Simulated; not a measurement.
# KFe2As2: the cost of one run

Program: an electronic-structure code. Level of theory: DFT PBE, scalar-relativistic, plane waves, PAW. These are calculated values, not measurements.

These runs use a low cutoff (300 eV) and a coarse mesh on purpose, to show what cheap settings give: their numbers aren't properties of the material.

**1. Starting point**

It takes space group I4/mmm (No. 139, tetragonal). Conventional cell: a = 3.661 Å, b = 3.661 Å, c = 13.353 Å, α = 90.00°, β = 90.00°, γ = 90.00°. K (site symmetry 4/mmm) is surrounded by 8 As at 3.30 Å and 4 K at 3.66 Å. Fe (site symmetry -4m2) has 4 As at 2.24 Å as nearest neighbours. As (site symmetry 4mm) has 4 Fe at 2.24 Å as nearest neighbours.

As a file:

```cif
data_structure
_symmetry_space_group_name_H-M 'P 1'
_symmetry_Int_Tables_number 1
_cell_length_a 7.1611
_cell_length_b 7.1611
_cell_length_c 7.1611
_cell_angle_alpha 150.376
_cell_angle_beta 150.376
_cell_angle_gamma 42.389
_cell_volume 89.51
loop_
_atom_site_label
_atom_site_type_symbol
_atom_site_fract_x
_atom_site_fract_y
_atom_site_fract_z
_atom_site_occupancy
K1 K 0.00000 0.00000 0.00000 1
Fe1 Fe 0.75000 0.25000 0.50000 1
Fe2 Fe 0.25000 0.75000 0.50000 1
As1 As 0.34655 0.34655 0.00000 1
As2 As 0.65345 0.65345 0.00000 1
```

The moments start at Fe 2.50 μB.

**2. Full relaxation**

File input.yaml:

```yaml
crystal:
  lattice:
    - [-1.83070088, 1.83070088, 6.67669297]
    - [1.83070088, -1.83070088, 6.67669297]
    - [1.83070088, 1.83070088, -6.67669297]
  atoms:
    - { symbol: K, position: [0.0, 0.0, 0.0] }
    - { symbol: Fe, position: [0.75, 0.25, 0.5], spin: 2.5 }
    - { symbol: Fe, position: [0.25, 0.75, 0.5], spin: 2.5 }
    - { symbol: As, position: [0.34654986, 0.34654986, 0.0] }
    - { symbol: As, position: [0.65345014, 0.65345014, 0.0] }
basis:
  ecutwfc: 300
  ecutrho_ratio: 4
kpoints:
  mp_grid: { grid: [6, 6, 6] }
hamiltonian:
  xc: pbe
scf:
  occupations: { method: gaussian, width: 0.05 }
output:
  forces: true
  stress: true
  eigenvalues: true
  populations: true
magnetization:
  spin_polarized: true
relax:
  f_tol: 0.01
  max_steps: 60
  cell: { stress_tol: 0.04 }
```

Command:

```sh
$ dft run input.yaml --threads 1 --pin off --max-ram 2560MiB --backend cpu --events-out ev --progress --plain --runs-dir out
```

What time and memory should one allow on 1 thread of Arm Neoverse V1, shared host?

About 12 min, with a peak of 0.46 GiB.
